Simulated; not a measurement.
Is this MoH stable against decomposition?

The calculation used an electronic-structure code, DFT PBE, scalar-relativistic, plane waves, PAW. All cells share a 420 eV cutoff and Γ-centred k meshes spaced at most about 0.3 Å⁻¹ (about 0.25 or finer for metals, 2π included). No spin polarisation.

Formation energies are uncorrected and refer to the elements' standard structures at the same level (H₂ as a molecule).

All energies are static (0 K, no zero-point motion). The k mesh leaves some 4 meV/atom of noise in the energy of each metallic cell. With hydrogen, zero-point motion can shift formation energies by some tens of meV/atom.

The only competitors are the elements: no database compound of this system was among the rivals.

The candidate was reached from: YbPt type (Pnma), changed on relaxing.

```yaml
crystal:
  lattice:
    - [2.92646, 0.00000, 0.00000]
    - [-1.46323, 2.53439, 0.00000]
    - [0.00000, 0.00000, 4.75541]
  atoms:
    - { symbol: H, position: [0.00000, 0.00000, 0.50000] }
    - { symbol: H, position: [0.00000, 0.00000, 0.00000] }
    - { symbol: Mo, position: [0.66667, 0.33333, 0.75000] }
    - { symbol: Mo, position: [0.33333, 0.66667, 0.25000] }
```

Question: Is it stable, and against what?

Answer: Stable against them. Its formation energy is -0.010 eV/atom. The lowest competing mixture at this composition is this:

```tsv
phase	space group	source	share of atoms	ΔE_f (eV/atom)
Mo	-	element	0.5000	0.000
H₂ gas	-	element	0.5000	0.000
```

The mixture lies at 0.000 eV/atom, and the candidate lies 10 meV/atom below it. The candidate matches no cell in the subsets of the Crystallography Open Database and the Materials Project at hand. So it is stable against the phases compared, though an unlisted phase or errors of the functional could undo that. Checks: no imaginary mode on a 3×3×2 q mesh. It has the anti-nickel arsenide type.
